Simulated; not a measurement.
These are results of DFT PBE, scalar-relativistic, plane waves, PAW, not measurements. Settings: cutoff 420 eV, Γ-centred meshes spaced at most about 0.3 Å⁻¹, and about 0.25 Å⁻¹ or finer for metals (2π included), Gaussian smearing. Collinear spin in cells that started with moments and kept them past the coarse steps, no spin elsewhere.

Temperature and zero-point effects are left out.

Compare these two cells of Al3FeCo2, each relaxed at this level.

A. (site moments Fe 0.4 μB) Space group P4/mmm (No. 123), tetragonal, a = 2.856 Å, c = 8.587 Å. Around Al on a site of symmetry 4/mmm lie 8 Co at 2.47 Å and 6 Al at 2.86–2.88 Å; around Al on a site of symmetry 4mm lie 4 Fe at 2.47 Å, 4 Co at 2.49 Å and 6 Al at 2.84–2.88 Å; Fe has 8 Al at 2.47 Å, 4 Fe at 2.86 Å and 2 Co at 2.87 Å; Co has 8 Al at 2.47–2.49 Å, 5 Co at 2.84–2.86 Å and 1 Fe at 2.87 Å.

B. (no spin) Space group P-3m1 (No. 164), trigonal, a = 4.039 Å, c = 4.944 Å. Al on a site of symmetry -3m is surrounded by 6 Co at 2.47 Å, 2 Fe at 2.47 Å and 6 Al at 2.86 Å; Al on a site of symmetry 3m has 5 Co at 2.47–2.48 Å, 3 Fe at 2.47 Å and 6 Al at 2.85–2.86 Å; around Fe lie 8 Al at 2.47 Å and 6 Co at 2.86 Å; Co has 8 Al at 2.47–2.48 Å, 3 Co at 2.85 Å and 3 Fe at 2.86 Å.

Task: Which arrangement of the elements on these sites is preferred, and by what margin?

Result: B is lower, by 9 meV/atom. The two share one framework of sites and differ in which element sits where. A has space group P4/mmm (No. 123), 11.7 Å³/atom and no gap on its mesh; B has space group P-3m1 (No. 164), 11.6 Å³/atom and no gap. Counting all near atoms (those within 1.25 times the shortest distance at each site; a plus sign parts nearer from farther groups), A and B both have Al 8+6, Fe 8+6, Co 8+6. Their magnetic states differ too. Both come from invented guesses.

For metals, differences of a few meV/atom aren't resolved. Another magnetic order may lie lower. Trial moments died out on the coarse mesh in P-3m1; another magnetic start might hold. With atoms moved at random, P-3m1 came back. Other cells relaxed within their symmetry can be saddle points.

Wall time of the runs with 6 atoms in the input, where recorded: PBE single point, 9.7 s; PBE cell relaxation (2 runs), 35 s to 2.2 min each. They ran on one thread of Intel Xeon 6975P-C (Granite Rapids). Launch command: `dft run input.yaml --threads 1 --pin off --max-ram 2560MiB --backend cpu --events-out ev --progress --plain --runs-dir out`. The times give a sense of scale, and aren't a controlled comparison. The hosts were shared with other jobs. The program was a development build.
